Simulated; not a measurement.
The calculation used DFT PBE, scalar-relativistic, plane waves, PAW. Cutoff 420 eV, Γ-centred meshes of about 0.25 Å⁻¹ or finer for metals and 0.3 Å⁻¹ for insulators (2π included), Gaussian smearing. No spin polarisation.

All energies are static (0 K, no zero-point motion).

Two forms of RbTl2N were relaxed alike.

A.

```cif
data_structure
_symmetry_space_group_name_H-M 'Cmcm'
_symmetry_Int_Tables_number 63
_cell_length_a 10.0442
_cell_length_b 10.1755
_cell_length_c 6.5701
_cell_angle_alpha 90.000
_cell_angle_beta 90.000
_cell_angle_gamma 90.000
_cell_volume 671.49
loop_
_atom_site_label
_atom_site_type_symbol
_atom_site_symmetry_multiplicity
_atom_site_Wyckoff_symbol
_atom_site_fract_x
_atom_site_fract_y
_atom_site_fract_z
_atom_site_occupancy
Rb1 Rb 4 c 0.50000 0.73914 0.25000 1
Tl1 Tl 8 g 0.33643 0.06113 0.25000 1
N1 N 4 b 0.50000 0.00000 0.00000 1
```

B.

```cif
data_structure
_symmetry_space_group_name_H-M 'Amm2'
_symmetry_Int_Tables_number 38
_cell_length_a 4.3737
_cell_length_b 11.6442
_cell_length_c 5.6860
_cell_angle_alpha 90.000
_cell_angle_beta 90.000
_cell_angle_gamma 90.000
_cell_volume 289.58
loop_
_atom_site_label
_atom_site_type_symbol
_atom_site_symmetry_multiplicity
_atom_site_Wyckoff_symbol
_atom_site_fract_x
_atom_site_fract_y
_atom_site_fract_z
_atom_site_occupancy
Rb1 Rb 2 b 0.50000 0.00000 0.86780 1
Tl1 Tl 4 d 0.00000 0.17221 0.39432 1
N1 N 2 a 0.00000 0.00000 0.52968 1
```

**Question.** Which would you expect to be lower, and how large is the difference?

**Answer.** A is lower, by 61 meV/atom. A has space group Cmcm (No. 63), 42.0 Å³/atom and no gap on its mesh; B has space group Amm2 (No. 38), 36.2 Å³/atom and no gap. Counting Rb or Tl atoms around N (for each partner element, those within 1.25 times its shortest distance or 1.15 times the sum of covalent radii, where it is the nearest in units of that sum or under 1.3), A has N 6 and B has N 4. The lower one is the more open, so pressure narrows the difference. Even the lower one lies +0.34 eV/atom against the reference forms of the elements (uncorrected), so neither is stable at this level. In A, Rb has 2 N at 3.12 Å and 4 Tl at 3.67–3.83 Å; Tl is surrounded by 2 N at 2.41 Å, 1 Tl at 3.29 Å, 2 Tl at 3.51 Å and 2 Rb at 3.67–3.83 Å; N is surrounded by 4 Tl at 2.41 Å and 2 Rb at 3.12 Å. In B, around Rb lie 2 N at 2.91 Å, 12 Tl at 4.01–4.40 Å, 2 N at 4.35 Å and 2 Rb at 4.37 Å; Tl has 1 N at 2.15 Å, 2 Tl at 3.37 Å, 4 Rb at 4.01–4.21 Å and 1 Tl at 4.01 Å; N is surrounded by 2 Tl at 2.15 Å and 2 Rb at 2.91 Å. Both come from trial cells of a structure search.

These runs have no spin–orbit coupling, which can matter for Tl. A has imaginary phonons (to 58i cm⁻¹ on its k mesh, which matters in a metal), so it may be a saddle point. A kick in its own cell came back all the same. Other cells relaxed within their symmetry can be saddle points.

Wall times, where recorded: PBE cell relaxation (2 runs, 4 to 8 atoms), 4.5 to 12 min each on 1 to 4 threads; PBE phonon run, 19 min on 3 threads. They ran on Intel Xeon at 2.5 GHz (Skylake/Cascade Lake). Launch command of the longest: `dft run input.yaml --threads 3 --pin off --max-ram 7680MiB --backend cpu --events-out ev --progress --plain --runs-dir out`. Each time covers all that its run computed. The hosts were shared, and the program was a development build.
